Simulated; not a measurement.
**ThSeO (PbFCl type): exact exchange against the cheap answer**

The task here is to estimate one member of a computed series from the others.

Computed with an electronic-structure code (DFT at several levels, plane waves, PAW, unless a step's input says otherwise).

1 further run of the same task is left out (set aside as unsound or not needed).

## The system as given

Symmetry: P4/nmm, No. 129, tetragonal system. Conventional cell: a = 4.028 Å, b = 4.028 Å, c = 7.065 Å, α = 90.00°, β = 90.00°, γ = 90.00°. Around Th (site symmetry 4mm) lie 4 O at 2.41 Å and 5 Se at 3.11 to 3.16 Å. O (site symmetry -4m2) is surrounded by 4 Th at 2.41 Å. Se (site symmetry 4mm) has 5 Th at 3.11 to 3.16 Å as nearest neighbours.

As a file:

```cif
data_structure
_symmetry_space_group_name_H-M 'P 1'
_symmetry_Int_Tables_number 1
_cell_length_a 4.0281
_cell_length_b 4.0281
_cell_length_c 7.0646
_cell_angle_alpha 90.000
_cell_angle_beta 90.000
_cell_angle_gamma 90.000
_cell_volume 114.63
loop_
_atom_site_label
_atom_site_type_symbol
_atom_site_fract_x
_atom_site_fract_y
_atom_site_fract_z
_atom_site_occupancy
Th1 Th 0.50000 0.00000 0.18818 1
Th2 Th 0.00000 0.50000 0.81182 1
O1 O 0.00000 0.00000 0.00000 1
O2 O 0.50000 0.50000 0.00000 1
Se1 Se 0.50000 0.00000 0.63578 1
Se2 Se 0.00000 0.50000 0.36422 1
```

An earlier run on this cell at PBE gave 1.27 GPa at 19.104 Å³/atom (6×6×4 mesh), gap on the mesh 0.75 eV.

The cell stays fixed from here on.

Levels to run, all on a 4×4×2 mesh: PBE; PBE0 form (fraction 1/ε∞); PBE0 form (fraction 0.35); B3LYP; HSE06 form (screening 0.6 Å⁻¹). Hardware: 8 threads of Arm Neoverse V1, shared host.

The first run:

input.yaml

```yaml
crystal:
  lattice:
    - [4.028085035, 0.0, 0.0]
    - [0.0, 4.028085035, 0.0]
    - [0.0, 0.0, 7.0646339808]
  atoms:
    - { symbol: Th, position: [0.5, 0.0, 0.1881799262] }
    - { symbol: Th, position: [0.0, 0.5, 0.8118200738] }
    - { symbol: O, position: [0.0, 0.0, 0.0] }
    - { symbol: O, position: [0.5, 0.5, 0.0] }
    - { symbol: Se, position: [0.5, 0.0, 0.6357754088] }
    - { symbol: Se, position: [0.0, 0.5, 0.3642245912] }
basis:
  ecutwfc: 420
  ecutrho_ratio: 4
kpoints:
  mp_grid: { grid: [4, 4, 2] }
hamiltonian:
  xc: pbe
scf:
  occupations: { method: gaussian, width: 0.05 }
output:
  forces: true
  stress: true
  eigenvalues: true
  populations: true
  hubbard: { sites: [{ species: Th, l: f }] }
  write_density: true
  write_potential: true
  elf: true
  volumetric_format: npy
```

On the command line:

```sh
$ dft run input.yaml --threads 8 --pin off --max-ram 12288MiB --backend cpu --events-out ev --progress --plain --runs-dir out
```

Among the steps run: PBE; PBE0 form (fraction 1/ε∞); PBE0 form (fraction 0.35); B3LYP; HSE06 form (screening 0.6 Å⁻¹).

One table of the session follows, with a row left open; its other results are not shown here.

```
                         level  gap on the mesh (eV)
                           PBE                  0.75
     PBE0 form (fraction 1/ε∞)                  1.44
     PBE0 form (fraction 0.35)                  2.85
                         B3LYP                  2.14
HSE06 form (screening 0.6 Å⁻¹)                     ?
```

Q: Estimate the row for HSE06 form (screening 0.6 Å⁻¹) from the others.

As computed: gap on the mesh (eV): 1.05. In the column «gap on the mesh (eV)» it lies between PBE (0.75) and PBE0 form (fraction 1/ε∞) (1.44).

Changes count from PBE. Times are on 8 threads of Arm Neoverse V1, shared host; the hybrid runs also made densities of states.

Against 0.75 eV at PBE, the runs with exact exchange give 1.05 (HSE06 form (screening 0.6 Å⁻¹)) to 2.85 eV (PBE0 form (fraction 0.35)). The pressure spans -1.9 to 4.6 GPa, negative where a level wants a smaller cell on this coarse mesh, whose own error is in all of them. The median run with exact exchange took 15 times the CPU time of the cheap one. Gaps are over this coarse mesh alone, and total energies of different levels can't be compared. Spin–orbit coupling is left out, though the cell holds Th; in elements this heavy it can shift levels and gaps by tenths of an eV. The program warned that the SCF threshold is loose for the stress of this hybrid run.

Caveats from the session: Warnings in the runs' records: stress scf threshold loose, stress exchange threshold loose.

Time and hardware: 6 timed runs behind this (inputs of 6 atoms) took 1.1 to 29 s of wall time each (median 15 s), on 8 threads of Arm Neoverse V1. For example: PBE single point, 1.1 s; PBE fixed-volume relaxation, 9.7 s; B3LYP single point, 15 s. The times give a sense of scale, and aren't a controlled comparison. The machines were shared, so the times are rough. The program was a development build.
